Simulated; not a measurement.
An input:

```yaml
crystal:
  lattice:
    - [14.0, 0.0, 0.0]
    - [0.0, 14.4, 0.0]
    - [0.0, 0.0, 14.8]
  atoms:
    - { symbol: Co, position: [0.5, 0.5, 0.5], spin: 1.0 }
  symmetry: { detect: false, time_reversal: true }
hamiltonian:
  xc: pbesol
  pseudopotentials:
    kind: paw
    paw:
      Co: "pseudopotentials/Co.paw"
basis:
  ecutwfc: 420
  fft_grid_basis: typed
kpoints:
  mp_grid: { grid: [1, 1, 1], shift: [0, 0, 0] }
magnetization:
  spin_polarized: true
scf:
  occupations: { method: fermi_dirac, width: 0.01 }
```

and its output:

```
Warning: the record states the generating functional pbe (its physics header spells it `PBE`), which answers neither for hamiltonian.xc's functional nor for the pbesol family's — results may be inconsistent (PPs are generated against a specific XC)
Engine: dft, aarch64-unknown-linux-gnu
Pseudopotentials: kind: paw
Pseudopotential: Co, paw, valence charge 17, recommended cutoff 420 eV (normal) 
Functional definition: PBEsol
  exchange = pbesol_x
  correlation = pbesol_c
Crystal: 1 atoms, lattice volume = 2983.680 Å³
Basis set: ecut = 420 eV, 58327 PW (Γ)
Bands: 13, of which v1, the nominal top of the filled ones, is band 9 counted from 1 (8 counted from 0)
Symmetry: 1 space group operations
k-points: 1
Non-local potential: Co, projectors of the file, l = 0: 3, l = 1: 2, l = 2: 3, l = 3: 1
PAW form: soft (Blöchl's): semilocal exchange-correlation on the pseudo side does not see the compensation charge
PAW frozen core: Co, regenerated for the run's functional, and the local potential with it (the file was generated under x = pbe(κ = 0.804, μ = 0.2195149727645171), c = pbe(β = 0.06672455060314922))
PAW one-centre angular grid: Co, 590 points (default); XC on 64 Gauss nodes
Initial density: superposition of atomic densities (neutral atoms: chi_scale 0, normalization atom)
Starting moments: Σ|m| = 1 μB on 1 of 1 site
Initial wavefunctions: pseudopotential atomic-orbital guess
Functional: x = pbesol(κ = 0.804, μ = 0.12345679012345678), c = pbesol(β = 0.046)
SCF iter   1: F=—  HF=-5086.307095 eV  |F-HF|=—  |Δ(HF+E_count)|=         —  Δρ=1.74e-2 (↑1.74e-2 ↓9.14e-3)  dr2=1.72e0  dr2_m=4.78e0  M=3.000 μB ∫|m|=3.013 μB  β_m=0.30  ethr=3.10e-3  ⟨swp⟩=7.0  Hψ=195  notcnv=0
Mixer restart at iter 1: flushing history
SCF iter   2: F=—  HF=-5086.707524 eV  |F-HF|=—  |Δ(HF+E_count)|=   4.00e-1  Δρ=1.13e-2 (↑9.36e-3 ↓1.13e-2)  dr2=5.22e-2  dr2_m=2.89e0  M=3.000 μB ∫|m|=3.014 μB  β_m=0.54  ethr=3.10e-3  ⟨swp⟩=4.0  Hψ=74  notcnv=0
SCF iter   3: F=—  HF=-5086.556344 eV  |F-HF|=—  |Δ(HF+E_count)|=   1.51e-1  Δρ=8.63e-3 (↑8.39e-3 ↓8.63e-3)  dr2=5.94e0  dr2_m=1.76e-2  M=3.000 μB ∫|m|=3.010 μB  β_m=0.54  ethr=3.07e-4  ⟨swp⟩=5.0  Hψ=92  notcnv=0
SCF iter   4: F=—  HF=-5086.613108 eV  |F-HF|=—  |Δ(HF+E_count)|=   5.68e-2  Δρ=5.21e-4 (↑2.15e-4 ↓5.21e-4)  dr2=1.36e-2  dr2_m=2.59e-3  M=3.000 μB ∫|m|=3.013 μB  β_m=0.72  ethr=3.07e-4  ⟨swp⟩=4.0  Hψ=96  notcnv=0
SCF iter   5: F=—  HF=-5087.418204 eV  |F-HF|=—  |Δ(HF+E_count)|=         —  Δρ=6.28e-3 (↑1.88e-4 ↓6.28e-3)  dr2=1.70e-1  dr2_m=2.70e-1  M=3.000 μB ∫|m|=3.041 μB  β_m=1.00  ethr=7.99e-5  ⟨swp⟩=3.5  Hψ=61  notcnv=0  κ⁻¹=2.7e-4(r=3)
SCF iter   6: F=—  HF=-5087.085016 eV  |F-HF|=—  |Δ(HF+E_count)|=   3.33e-1  Δρ=1.79e-3 (↑1.79e-4 ↓1.79e-3)  dr2=8.07e-2  dr2_m=2.42e-2  M=3.000 μB ∫|m|=3.041 μB  β_m=0.72  ethr=2.94e-4  ⟨swp⟩=2.5  Hψ=63  notcnv=0
SCF iter   7: F=—  HF=-5087.128074 eV  |F-HF|=—  |Δ(HF+E_count)|=   4.31e-2  Δρ=9.47e-4 (↑1.53e-4 ↓9.47e-4)  dr2=1.84e-2  dr2_m=7.97e-3  M=3.000 μB ∫|m|=3.042 μB  β_m=0.86  ethr=2.94e-4  ⟨swp⟩=3.5  Hψ=60  notcnv=0  defer=1
SCF iter   8: F=—  HF=-5087.148704 eV  |F-HF|=—  |Δ(HF+E_count)|=   2.06e-2  Δρ=2.68e-4 (↑6.04e-5 ↓2.68e-4)  dr2=2.93e-3  dr2_m=3.75e-4  M=3.000 μB ∫|m|=3.046 μB  β_m=0.85  ethr=1.08e-4  ⟨swp⟩=4.0  Hψ=53  notcnv=0  defer=1
SCF iter   9: F=—  HF=-5087.148424 eV  |F-HF|=—  |Δ(HF+E_count)|=   2.80e-4  Δρ=2.03e-4 (↑1.34e-5 ↓2.03e-4)  dr2=8.43e-4  dr2_m=3.13e-4  M=3.000 μB ∫|m|=3.045 μB  β_m=0.92  ethr=1.72e-5  ⟨swp⟩=3.0  Hψ=46  notcnv=0  defer=1
SCF iter  10: F=—  HF=-5087.148736 eV  |F-HF|=—  |Δ(HF+E_count)|=   3.12e-4  Δρ=1.01e-4 (↑7.13e-6 ↓1.01e-4)  dr2=2.18e-4  dr2_m=7.86e-5  M=3.000 μB ∫|m|=3.045 μB  β_m=0.96  ethr=4.96e-6  ⟨swp⟩=3.0  Hψ=43  notcnv=0  defer=1
SCF iter  11: F=—  HF=-5087.148807 eV  |F-HF|=—  |Δ(HF+E_count)|=   7.04e-5  Δρ=4.28e-5 (↑5.24e-6 ↓4.28e-5)  dr2=4.08e-5  dr2_m=1.46e-5  M=3.000 μB ∫|m|=3.045 μB  β_m=0.98  ethr=1.28e-6  ⟨swp⟩=2.0  Hψ=39  notcnv=0  defer=1
SCF iter  12: F=—  HF=-5087.148822 eV  |F-HF|=—  |Δ(HF+E_count)|=   1.55e-5  Δρ=1.40e-5 (↑3.17e-6 ↓1.40e-5)  dr2=3.97e-6  dr2_m=1.71e-6  M=3.000 μB ∫|m|=3.045 μB  β_m=0.99  ethr=2.40e-7  ⟨swp⟩=2.0  Hψ=38  notcnv=0  defer=1
SCF iter  13: F=—  HF=-5087.148824 eV  |F-HF|=—  |Δ(HF+E_count)|=   2.31e-6  Δρ=7.56e-6 (↑1.99e-6 ↓7.56e-6)  dr2=1.95e-6  dr2_m=3.17e-7  M=3.000 μB ∫|m|=3.045 μB  β_m=0.93  ethr=2.33e-8  ⟨swp⟩=3.0  Hψ=52  notcnv=0  defer=1
SCF iter  14: F=—  HF=-5087.148825 eV  |F-HF|=—  |Δ(HF+E_count)|=   3.74e-7  Δρ=2.30e-6 (↑1.21e-6 ↓2.30e-6)  dr2=2.03e-7  dr2_m=3.77e-8  M=3.000 μB ∫|m|=3.045 μB  β_m=0.91  ethr=1.15e-8  ⟨swp⟩=2.0  Hψ=35  notcnv=0  defer=1
SCF iter  15: F=—  HF=-5087.148825 eV  |F-HF|=—  |Δ(HF+E_count)|=   6.37e-8  Δρ=2.72e-6 (↑1.26e-6 ↓2.72e-6)  dr2=2.46e-7  dr2_m=2.80e-8  M=3.000 μB ∫|m|=3.045 μB  β_m=0.95  ethr=1.19e-9  ⟨swp⟩=2.5  Hψ=41  notcnv=0  defer=1
SCF iter  16: F=—  HF=-5087.148825 eV  |F-HF|=—  |Δ(HF+E_count)|=   1.11e-7  Δρ=3.47e-6 (↑2.03e-6 ↓3.47e-6)  dr2=5.38e-7  dr2_m=2.78e-8  M=3.000 μB ∫|m|=3.045 μB  β_m=0.76  ethr=1.19e-9  ⟨swp⟩=2.0  Hψ=43  notcnv=0  defer=1
SCF iter  17: F=—  HF=-5087.148825 eV  |F-HF|=—  |Δ(HF+E_count)|=   6.11e-9  Δρ=1.97e-6 (↑9.54e-7 ↓1.97e-6)  dr2=1.35e-7  dr2_m=1.26e-8  M=3.000 μB ∫|m|=3.045 μB  β_m=0.88  ethr=1.19e-9  ⟨swp⟩=2.0  Hψ=35  notcnv=0  defer=1
SCF iter  18: F=—  HF=-5087.148825 eV  |F-HF|=—  |Δ(HF+E_count)|=   4.21e-8  Δρ=6.82e-7 (↑1.65e-7 ↓6.82e-7)  dr2=1.29e-8  dr2_m=2.22e-9  M=3.000 μB ∫|m|=3.045 μB  β_m=0.94  ethr=7.97e-10  ⟨swp⟩=2.5  Hψ=43  notcnv=0  defer=1
SCF iter  19: F=-5087.148825 eV  HF=-5087.148825 eV  |F-HF|=2.05e-8  |Δ(HF+E_count)|=   9.73e-9  Δρ=1.16e-6 (↑4.21e-8 ↓1.16e-6)  dr2=2.74e-8  dr2_m=8.78e-9  M=3.000 μB ∫|m|=3.045 μB  ethr=7.61e-11  ⟨swp⟩=1.0  Hψ=73  notcnv=0
SCF 1 converged in 19 iterations: F = -5087.148825 eV  dr2 = 2.74e-8
iteration 19: the least curvature of the free energy that was read at this close is 0.001 (0.042 in the run's own bands): near zero (its residual is 0.004), and the free energy falls along no way that was tried (none was if the reading's last walks met no value under 0.05)
SCF converged after 19 iterations
Magnetization: 3.0000 μB (10.0000 up, 7.0000 down)
Absolute magnetization: 3.0446 μB (∫|ρ↑−ρ↓|, with the PAW one-centre terms)
Spin contamination: 0.0042 ħ² per cell (⟨S²⟩ above its minimum at these occupations)
Per-site moments (μB) at R_I (Å): [(3.000002721804017, 5.775)]
Free energy (F): -5087.148825 eV
Harris-Foulkes:  -5087.148825 eV  (|F-HF|=2.05e-8)
Internal energy: -5087.148825 eV  (E = F + TS)
E sigma→0 (E₀):  -5087.148825 eV
Entropy (-TS):   -0.000000 eV (-0.000 meV/atom)
Fermi energy:    -3.881302 eV
--- Per-component energies (eV) ---
  E_band       = -613.733350
  E_kinetic    = 447.466585
  E_local      = -7075.885047  (includes V_loc(G=0)·N_el)
  E_nonlocal   = 474.394053
  E_hartree    = 3121.399376
  E_xc         = -149.786206
  E_vxc        = -193.735783  (∫ρ·V_xc dr)
  E_paw        = -1495.162850  (= ΣΔE_a)
  E_vpaw       = -508.787972  (= ΣTr[D̂ρ^β])
  E_aug_tail   = 0.000060  (compensation charges beyond the density's cutoff)
  E_ewald      = -409.763215
  E_core_change = 0.188419  (= ΣΔE_core)
  E_smearing   = -0.000000  (= −TS)
  E_closure    = -0.000000  (closes the sum)
  Σ components = -5087.148825   (vs F -5087.148825, Δ=0.00e0)
--- Band table (eV) ---
  k-point 0 ↑: bands = ["-99.3882", "-62.8948", "-62.8569", "-62.8565", "-6.6182", "-6.6179", "-5.8858", "-5.6050", "-5.6049", "-4.9465", "-1.0933", "-1.0930", "-0.8498"]
  k-point 0 ↓: bands = ["-96.8901", "-60.4267", "-60.4264", "-60.3405", "-4.1733", "-4.1732", "-4.0284", "-3.7342", "-3.2187", "-3.2183", "-0.5204", "-0.2915", "-0.2891"]
```

The run behind this took 40 s (wall time) on 2 threads (processor not recorded). The program was a development build.
